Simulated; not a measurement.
Cs₃Ga: competing structures

These are results of DFT PBE, scalar-relativistic, plane waves, PAW, not measurements. All cells share a 420 eV cutoff and Γ-centred k meshes spaced at most about 0.3 Å⁻¹ (about 0.25 or finer for metals, 2π included). No spin polarisation.

Formation energies are uncorrected and refer to the elements' standard structures at the same level.

These are static total energies at zero pressure. Only the structures computed here compete, so a lower one can exist.

Invented guesses were relaxed alike, and ends that match in structure were merged. ΔE counts from the first row. Coordination counts all near atoms (those within 1.25 times the shortest distance at each site; a plus sign parts nearer from farther groups; a slash parts the counts of unlike sites). The ends were matched against large subsets of the Crystallography Open Database and the Materials Project, so a missing match doesn't prove that a structure is unreported.

| # | reached from | type and space group | atoms | Å³/atom | coordination | ΔE (meV/atom) | gap on mesh (eV) | in databases |
| --- | --- | --- | --- | --- | --- | --- | --- | --- |
| 1 | anti-AlF3 type (R-3c) | AlF3, R-3c (No. 167) | 8 | 83.6 | Cs 2, Ga 6 | 0 | 0.00 | no match |
| 2 | close-packed layers stacked ABAC | P-3m1 (No. 164) | 4 | 85.5 | Cs 3/12+2, Ga 6 | 61 | 0.00 | no match |
| 3 | Cu3Au (L1_2) type (Pm-3m) | Cu3Au (L1_2), Pm-3m (No. 221) | 4 | 67.8 | Cs 12, Ga 12 | 105 | 0.00 | no match |

The lowest: Space group R-3c (No. 167), trigonal, a = 9.299 Å, c = 26.776 Å. Cs has 2 Ga at 3.77 Å and 10 Cs at 5.26–5.52 Å; around Ga lie 6 Cs at 3.77 Å. Its energy over the elements is +0.15 eV/atom. A positive value: parting into the elements would lower its energy. An observed structure of this formula, if there is one, may be missing.

```
CELL_PARAMETERS angstrom
4.64973 2.68452 8.92535
-4.64973 2.68452 8.92535
0.00000 -5.36904 8.92535
ATOMIC_POSITIONS crystal
Cs 0.09792 0.40208 0.75000
Cs 0.75000 0.09792 0.40208
Cs 0.40208 0.75000 0.09792
Cs 0.90208 0.59792 0.25000
Cs 0.25000 0.90208 0.59792
Cs 0.59792 0.25000 0.90208
Ga 0.50000 0.50000 0.50000
Ga 0.00000 0.00000 0.00000
```

The second: Space group P-3m1 (No. 164), trigonal, a = 5.435 Å, c = 13.376 Å. Around Cs on a site of symmetry 3m lie 3 Ga at 3.82 Å and 12 Cs at 5.36–5.50 Å; Cs on a site of symmetry -3m has 12 Cs at 5.44–5.50 Å; Ga is surrounded by 6 Cs at 3.82 Å. Counting all near atoms, the first has Cs 2, Ga 6 and the second has Cs 3/12+2, Ga 6. Cells relaxed within their symmetry can be saddle points.

```cif
data_structure
_symmetry_space_group_name_H-M 'P-3m1'
_symmetry_Int_Tables_number 164
_cell_length_a 5.4351
_cell_length_b 5.4351
_cell_length_c 13.3759
_cell_angle_alpha 90.000
_cell_angle_beta 90.000
_cell_angle_gamma 120.000
_cell_volume 342.19
loop_
_atom_site_label
_atom_site_type_symbol
_atom_site_symmetry_multiplicity
_atom_site_Wyckoff_symbol
_atom_site_fract_x
_atom_site_fract_y
_atom_site_fract_z
_atom_site_occupancy
Cs1 Cs 2 d 0.33333 0.66667 0.16263 1
Cs2 Cs 1 b 0.00000 0.00000 0.50000 1
Ga1 Ga 1 a 0.00000 0.00000 0.00000 1
```

Some types were kept out of the candidates beforehand, so the set may lack a known form.
